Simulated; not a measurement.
A calculation with the unnamed code. Plane-wave DFT: an element X is put into a periodic supercell of the crystal below and the atoms relax. X is one of the candidates, and is told by the neutral defect's formation energy over the elements (uncorrected), its moments where the run had spin, and its relaxed neighbours, eight at most.

```
cell
1.0
    -2.1026    2.1026    5.0770
     2.1026   -2.1026    5.0770
     2.1026    2.1026   -5.0770
Yb Pd Ge
1 2 2
Direct
  0.0000 0.0000 0.0000
  0.7500 0.2500 0.5000
  0.2500 0.7500 0.5000
  0.3799 0.3799 0.0000
  0.6201 0.6201 0.0000
```

host atoms in supercell: 25
functional: PBEsol
wave cutoff: 420 eV
k mesh: 3, 3, 3
k shift: 0, 0, 0 mesh steps
gaussian smearing: 0.05 eV
start displacement: 0 angstrom
electrons started on: no chosen atoms
candidate elements: Ca, Sr, Y, Eu, Gd, Lu
found formation energy: 0.082 eV
found largest move from host sites: 0.023 angstrom

| supercell vector | supercell times a (host cell vectors) | supercell times b (host cell vectors) | supercell times c (host cell vectors) |
| --- | --- | --- | --- |
| A | -1 | 0 | -2 |
| B | 0 | -2 | -1 |
| C | -1 | 1 | 1 |

```
change element  change kind  change place a (host cell vectors)  change place b (host cell vectors)  change place c (host cell vectors)
             X        on Yb                                  -1                                  -1                                  -1
```

```tsv
found neighbour element	found neighbour distance (angstrom)
Ge	3.216
Ge	3.216
Ge	3.216
Ge	3.216
Ge	3.216
Ge	3.216
Ge	3.216
Ge	3.216
```

**Question.** Which element is X?

**Answer.** Lu.

Caveats: 4f shell without a U, which puts 4f levels too near the Fermi level; the atoms kept the symmetry of the start, so a distorted state could lie lower; the supercell is small.

Wall time of the runs: PBEsol single point (25 atoms), 20 s; PBEsol cell relaxation (2 runs, 5 atoms), 22 to 51 s each; PBEsol relaxation (25 atoms), 48 s. They ran on 8 threads of Intel Xeon Platinum 8175M (Skylake/Cascade Lake). Launch command: `dft run input.yaml --threads 8 --pin off --max-ram 14336MiB --backend cpu --events-out ev --progress --plain --runs-dir out`. Each time covers all that its run computed. The machines were shared, and the program was a development build.
